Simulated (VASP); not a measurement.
# CsH in VASP: one cell, several levels of theory

What does VASP give for CsH (rocksalt), under -2.0 % biaxial strain in the (111) plane, free along [111], the cell held fixed? Runs: PBE, r2SCAN. The results are then set beside those of the unnamed code for the same cell.

The runs shown are made with VASP 6.6.1. PAW datasets, plane waves. No spin polarisation and no zero-point or thermal motion.

## Step 1: The structure to begin with

The cell comes from an earlier relaxation with r2SCAN in another program, then strained, with the atoms relaxed again.

The symmetry is R-3m (No. 166, trigonal); a = 4.420 Å, c = 11.227 Å in the conventional setting, 31.66 Å³ an atom. Near Cs stand 6 H at 3.16 Å; near H stand 6 Cs at 3.16 Å.

Coordinates:

```xyz
2
Lattice="0.0770 3.2024 3.2024 3.2024 0.0770 3.2024 3.2024 3.2024 0.0770" Properties=species:S:1:pos:R:3 pbc="T T T"
Cs    0.0000    0.0000    0.0000
H     3.2409    3.2409    3.2409
```

## Step 2: PBE

File INCAR:

```
ENCUT = 520.000000
SIGMA = 0.020000
EDIFF = 1.00e-07
GGA = PE
PREC = Accurate
IBRION = -1
ISIF = 2
ISMEAR = -1
NBANDS = 12
NELM = 120
NSW = 0
LASPH = .TRUE.
LCHARG = .FALSE.
LWAVE = .FALSE.
LREAL = .FALSE.
```

File KPOINTS:

```
KPOINTS created by Atomic Simulation Environment
0
Gamma
8 8 8
0 0 0
```

File KPOINTS_OPT:

```
special points
7
Reciprocal
0.0000000000 0.0000000000 0.0000000000 1
0.5000000000 0.0000000000 0.5000000000 1
0.6250000000 0.2500000000 0.6250000000 1
0.3750000000 0.3750000000 0.7500000000 1
0.5000000000 0.5000000000 0.5000000000 1
0.5000000000 0.2500000000 0.7500000000 1
0.0000000000 0.0000000000 0.5000000000 1
```

File POSCAR:

```
Cs H
 1.0000000000000000
     0.0769682246000000    3.2024494487999999    3.2024494487999999
     3.2024494487999999    0.0769682246000000    3.2024494487999999
     3.2024494487999999    3.2024494487999999    0.0769682246000000
 Cs  H
   1   1
Cartesian
  0.0000000000000000  0.0000000000000000  0.0000000000000000
  3.2409335611000016  3.2409335611000012  3.2409335611000012
```

Potentials: the recommended PBE PAW datasets, 10 valence electrons in the neutral cell.

Launch:

```
$ mpirun -np 1 vasp_std
```

Standard output, without the iteration lines:

```text
POSCAR found type information on POSCAR CsH
 POSCAR found :  2 types and       2 ions
 LDA part: xc-table for (Slater+PW92), standard interpolation
 POSCAR, INCAR and KPOINTS ok, starting setup
 FFT: planning ... GRIDC
 FFT: planning ... GRID_SOFT
 FFT: planning ... GRID
 WAVECAR not read
 entering main loop
 Start KPOINTS_OPT (optional k-point list driver)
k-point batch [1-7\7]
```

OSZICAR:

```text
N       E                     dE             d eps       ncg     rms          rms(c)
DAV:   1     0.442926663873E+02    0.44293E+02   -0.40990E+03  1560   0.685E+02
DAV:   2    -0.166024887182E+01   -0.45953E+02   -0.44042E+02  1996   0.112E+02
DAV:   3    -0.536005233956E+01   -0.36998E+01   -0.36935E+01  1912   0.345E+01
DAV:   4    -0.538995728982E+01   -0.29905E-01   -0.29903E-01  1796   0.357E+00
DAV:   5    -0.539007290317E+01   -0.11561E-03   -0.11561E-03  1976   0.230E-01    0.381E+00
DAV:   6    -0.466761623947E+01    0.72246E+00   -0.56132E-01  1856   0.293E+00    0.160E+00
DAV:   7    -0.452159171079E+01    0.14602E+00   -0.64936E-01  1772   0.278E+00    0.676E-01
DAV:   8    -0.455336955298E+01   -0.31778E-01   -0.81510E-02  1768   0.119E+00    0.459E-01
DAV:   9    -0.454312471980E+01    0.10245E-01   -0.19232E-02  1828   0.599E-01    0.381E-02
DAV:  10    -0.454342562280E+01   -0.30090E-03   -0.29165E-03  1708   0.209E-01    0.276E-02
DAV:  11    -0.454355087255E+01   -0.12525E-03   -0.33015E-04  1760   0.839E-02    0.302E-02
DAV:  12    -0.454351710437E+01    0.33768E-04   -0.99894E-05  1804   0.473E-02    0.163E-03
DAV:  13    -0.454351861395E+01   -0.15096E-05   -0.90540E-06  1788   0.132E-02    0.131E-03
DAV:  14    -0.454351898155E+01   -0.36760E-06   -0.11232E-07  1956   0.206E-03    0.806E-04
DAV:  15    -0.454351895508E+01    0.26472E-07   -0.98644E-09  1000   0.560E-04
   1 F= -.45435190E+01 E0= -.45435190E+01  d E =-.123748E-10
       N       E                     dE             ncg
DAV:   1     0.821911920157E+03   -0.19890E+04      168
DAV:   2     0.469720230597E+03   -0.35219E+03      216
DAV:   3     0.440994583079E+03   -0.28726E+02      204
DAV:   4     0.440754356718E+03   -0.24023E+00      200
DAV:   5     0.440753416419E+03   -0.94030E-03      216
DAV:   6     0.440753412253E+03   -0.41661E-05      208
DAV:   7     0.440753412232E+03   -0.21028E-07      200
```

The lines after F= are the extra pass for the points of KPOINTS_OPT, at fixed density; their E is not a total energy.

From OUTCAR:

```text
k-points           NKPTS =     65   k-points in BZ     NKDIM =     65   number of bands    NBANDS=     12

   NELECT =      10.0000    total number of electrons

   dimension x,y,z NGX =    36 NGY =   36 NGZ =   36
   dimension x,y,z NGXF=    72 NGYF=   72 NGZF=   72

  energy-cutoff  :      520.00
  volume of cell :       63.32
      direct lattice vectors                 reciprocal lattice vectors
     0.076968225  3.202449449  3.202449449    -0.161874975  0.158075755  0.158075755
     3.202449449  0.076968225  3.202449449     0.158075755 -0.161874975  0.158075755
     3.202449449  3.202449449  0.076968225     0.158075755  0.158075755 -0.161874975

 k-points in reciprocal lattice and weights: KPOINTS created by Atomic Simulation Env
   0.00000000  0.00000000  0.00000000       0.002
   0.12500000  0.00000000  0.00000000       0.012
   0.25000000  0.00000000  0.00000000       0.012
   0.37500000  0.00000000 -0.00000000       0.012
   0.50000000  0.00000000  0.00000000       0.006
   0.12500000  0.12500000 -0.00000000       0.012
   0.25000000  0.12500000 -0.00000000       0.023
   0.37500000  0.12500000 -0.00000000       0.023
[... 57 more k-points ...]

 E-fermi :   0.6225

 k-point     1 :       0.0000    0.0000    0.0000
  band No.  band energies     occupation
      1     -21.2271      2.00000
      2      -7.6823      2.00000
      3      -7.6556      2.00000
      4      -7.6556      2.00000
      5      -1.5310      2.00000
      6       5.2082      0.00000
      7       5.5453      0.00000
      8       5.5453      0.00000
      9       6.2149      0.00000
     10       7.2512      0.00000
     11       7.2512      0.00000
     12       9.2585      0.00000

 k-point     2 :       0.1250    0.0000    0.0000
  band No.  band energies     occupation
      1     -21.2143      2.00000
      2      -7.8110      2.00000
      3      -7.6928      2.00000
      4      -7.6733      2.00000
      5      -1.2855      2.00000
      6       5.0200      0.00000
      7       5.3525      0.00000
      8       5.6931      0.00000
      9       6.0192      0.00000
     10       6.8719      0.00000
     11       6.9199      0.00000
     12       9.9403      0.00000

 k-point     3 :       0.2500    0.0000    0.0000
  band No.  band energies     occupation
      1     -21.1829      2.00000
      2      -8.1463      2.00000
      3      -7.7245      2.00000
      4      -7.7154      2.00000
      5      -0.7017      2.00000
      6       3.9010      0.00000
      7       5.3131      0.00000
      8       5.6350      0.00000
      9       6.2098      0.00000
     10       6.8876      0.00000
     11       7.0322      0.00000
     12      11.4411      0.00000

 k-point     4 :       0.3750    0.0000   -0.0000
  band No.  band energies     occupation
      1     -21.1512      2.00000
      2      -8.4462      2.00000
      3      -7.7566      2.00000
      4      -7.7552      2.00000
      5      -0.0800      2.00000
      6       2.9314      0.00000
      7       4.9608      0.00000
      8       5.2691      0.00000
      9       6.9803      0.00000
     10       7.7641      0.00000
     11       8.0181      0.00000
     12      11.3375      0.00000

 k-point     5 :       0.5000    0.0000    0.0000
  band No.  band energies     occupation
      1     -21.1379      2.00000
      2      -8.5624      2.00000
      3      -7.7734      2.00000
      4      -7.7677      2.00000
      5       0.2245      2.00000
      6       2.5105      0.00000
      7       4.8081      0.00000
      8       5.1180      0.00000
      9       7.7313      0.00000
     10       8.4343      0.00000
     11       8.7741      0.00000
     12      10.1363      0.00000

 k-point     6 :       0.1250    0.1250   -0.0000
  band No.  band energies     occupation
      1     -21.2108      2.00000
      2      -7.8119      2.00000
      3      -7.7186      2.00000
      4      -7.6977      2.00000
      5      -1.2301      2.00000
      6       4.9114      0.00000
      7       5.4118      0.00000
      8       5.6288      0.00000
      9       5.7619      0.00000
     10       6.9205      0.00000
     11       7.4064      0.00000
     12      10.1555      0.00000

 k-point     7 :       0.2500    0.1250   -0.0000
  band No.  band energies     occupation
      1     -21.1862      2.00000
      2      -8.0489      2.00000
      3      -7.7641      2.00000
      4      -7.7372      2.00000
      5      -0.8312      2.00000
      6       4.3239      0.00000
      7       4.8061      0.00000
      8       5.7183      0.00000
      9       6.3434      0.00000
     10       6.9123      0.00000
     11       7.5011      0.00000
     12      10.9999      0.00000

 k-point     8 :       0.3750    0.1250   -0.0000
  band No.  band energies     occupation
      1     -21.1546      2.00000
      2      -8.3345      2.00000
      3      -7.7986      2.00000
      4      -7.7948      2.00000
      5      -0.3285      2.00000
      6       3.4080      0.00000
      7       4.8624      0.00000
      8       5.4592      0.00000
      9       6.6785      0.00000
     10       7.7152      0.00000
     11       8.1609      0.00000
     12      11.4292      0.00000

 k-point     9 :       0.5000    0.1250   -0.0000
  band No.  band energies     occupation
      1     -21.1345      2.00000
      2      -8.5009      2.00000
      3      -7.8509      2.00000
      4      -7.7983      2.00000
      5       0.0187      2.00000
      6       2.8602      0.00000
      7       4.9353      0.00000
      8       5.2011      0.00000
      9       7.3589      0.00000
     10       8.5340      0.00000
     11       9.0133      0.00000
     12       9.7932      0.00000

 k-point    10 :      -0.3750    0.1250   -0.0000
  band No.  band energies     occupation
      1     -21.1382      2.00000
      2      -8.4728      2.00000
      3      -7.8662      2.00000
      4      -7.7693      2.00000
      5      -0.0181      2.00000
      6       2.9397      0.00000
      7       4.9072      0.00000
      8       5.1624      0.00000
      9       7.5181      0.00000
     10       7.6524      0.00000
     11       9.2030      0.00000
     12      10.1687      0.00000

[... the tables of k-points 11 to 65 left out ...]

  Total        0.2050166      0.2050166      0.2050166     -0.0588129     -0.0588129     -0.0588129
  in kB        5.1875915      5.1875915      5.1875915     -1.4881577     -1.4881577     -1.4881577
  external PRESSURE =       5.1875915 kB  Pullay stress =       0.0000000 kB

 POSITION                                       TOTAL-FORCE (eV/Angst)
 -----------------------------------------------------------------------------------
      0.00000      0.00000      0.00000         0.000000     -0.000000      0.000000
      3.24093      3.24093      3.24093         0.000000      0.000000     -0.000000
 -----------------------------------------------------------------------------------
    total drift:                               -0.000000      0.000000      0.000000

  FREE ENERGIE OF THE ION-ELECTRON SYSTEM (eV)
  ---------------------------------------------------
  free  energy   TOTEN  =        -4.5435189551 eV

  energy  without entropy=       -4.5435189551  energy(sigma->0) =       -4.54351896
```

Hardware: 1 MPI rank of Intel Xeon Platinum 8488C, shared host.

The levels at the points of KPOINTS_OPT are read from vasprun.xml.

Near the gap, in eV above the top of the last filled band v; c is the band after it:

| point | v−1 | v | c | c+1 |
| --- | --- | --- | --- | --- |
| Γ | -7.88 | -1.76 | 4.98 | 5.32 |
| X | -8.16 | -1.22 | 3.14 | 5.79 |
| U | -8.10 | -0.82 | 3.42 | 4.97 |
| K | -8.10 | -0.82 | 3.42 | 4.97 |
| L | -7.96 | -0.02 | 2.26 | 4.86 |
| W | -8.22 | -0.77 | 4.18 | 4.30 |

Gap with PBE: 2.26 eV, valence top at (0.50, 0.00, 0.00), conduction bottom at L. Least direct gap: 2.29 eV. Pressure: 0.52 GPa; the forces vanish within 0.01 eV/Å.

[end of part 1 of 2]

Wall-clock times with 2 atoms in the input: PBE single point, 54 s; r2SCAN single point, 2.9 min. They ran on one MPI rank of Intel Xeon Platinum 8488C. The times give a sense of scale, and aren't a controlled comparison. The machines were shared, so the times are rough.
